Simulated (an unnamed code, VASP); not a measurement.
# Two plane-wave programs on ZnSiP2

```xyz
8
Lattice="3.6964 -3.8513 -0.4072 3.6964 3.8513 -0.4072 -2.7875 0.0000 5.1565" Properties=species:S:1:pos:R:3 pbc="T T T"
Zn    1.6058   -0.5819    3.4601
Zn    2.9995    0.5819    0.8819
Si    1.6058    3.6001    3.4601
Si    2.9995   -3.6001    0.8819
P    -0.3570    1.1288    3.3736
P     3.5685    1.1288    3.5467
P     4.9623   -1.1288    0.9684
P     1.0368   -1.1288    0.7954
```

Alike in both runs: functional PBE; k mesh 4 × 4 × 4; occupations gaussian, width 0.1 eV; no spin polarisation.

The unnamed code relaxed the structure, and its values are those at the end. VASP's run is a single point on that final structure, the one shown.

|  | VASP | unnamed code |
| --- | --- | --- |
| version | VASP 6.6.1 | unnamed code |
| potentials or method | VASP PAW PBE potentials, release 64 (Zn, Si, P) | scalar-relativistic, plane waves, PAW |
| plane-wave cutoff (eV) | 520 | 420 |
| valence electrons in the cell | 52 | 52 |

```csv
,VASP,unnamed code,unnamed code less VASP
gap on the k mesh at the Fermi level (eV),none,none,-
pressure (GPa),0.0,0.0,+0.05
rms of the force components (eV/Å),0.005,0.004,-0.0014
```

A gap of «none» marks a metal or a gap that the smearing closes.

Time and hardware:

- unnamed code: 188 s of wall time on 1 thread of an Arm Neoverse V1, started by `dft run input.yaml --threads 1 --pin off --max-ram 2560MiB --backend cpu --events-out ev --progress --plain --runs-dir out`.

Each run was timed once on a host shared with other jobs, which can slow it. The unnamed code's time covers its whole relaxation, of 16 steps. The unnamed code was a development build. These times show the scale of the cost.
